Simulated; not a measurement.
## Relaxing copper (hcp)

Computed with an electronic-structure code, DFT, LDA (PW92), plane waves (420 eV) with PAW, scalar-relativistic. (PAW data from PBE, frozen cores regenerated.)

k-point mesh 14×14×8, Fermi-Dirac smearing 0.1 eV, no spin polarisation. Cell and atoms relax.

Starting structure:

```cif
data_structure
_symmetry_space_group_name_H-M 'P 1'
_symmetry_Int_Tables_number 1
_cell_length_a 2.5562
_cell_length_b 2.5562
_cell_length_c 4.1742
_cell_angle_alpha 90.000
_cell_angle_beta 90.000
_cell_angle_gamma 120.000
_cell_volume 23.62
loop_
_atom_site_label
_atom_site_type_symbol
_atom_site_fract_x
_atom_site_fract_y
_atom_site_fract_z
_atom_site_occupancy
Cu1 Cu 0.33333 0.66667 0.25000 1
Cu2 Cu 0.66667 0.33333 0.75000 1
```

Problem. What cell does the relaxation end in?

Solution. P6_3/mmc with a = 2.486 Å, c = 4.073 Å (c/a = 1.638); 10.90 Å³ per atom against 11.81 at the start (-7.7 %).

Problem. How much energy does the relaxation gain?

Solution. 37.7 meV per atom.

Path of the relaxation (the plane waves are chosen anew near the end, which can shift the energy a little):

```tsv
step	E − E(final) (meV/atom)	V (Å³/atom)	P (GPa)	max force (eV/Å)
0	37.66	11.810	-12.24	0.000
1	8.10	11.313	-6.31	0.000
2	-0.37	10.827	1.29	0.000
3	-0.61	10.906	-0.10	0.000
4	-0.61	10.901	0.00	0.000
5	0.00	10.901	0.01	0.000
```

Cost: the run behind this (2 atoms in its input) took 8.8 s on 2 threads (processor not recorded). The program was a development build.
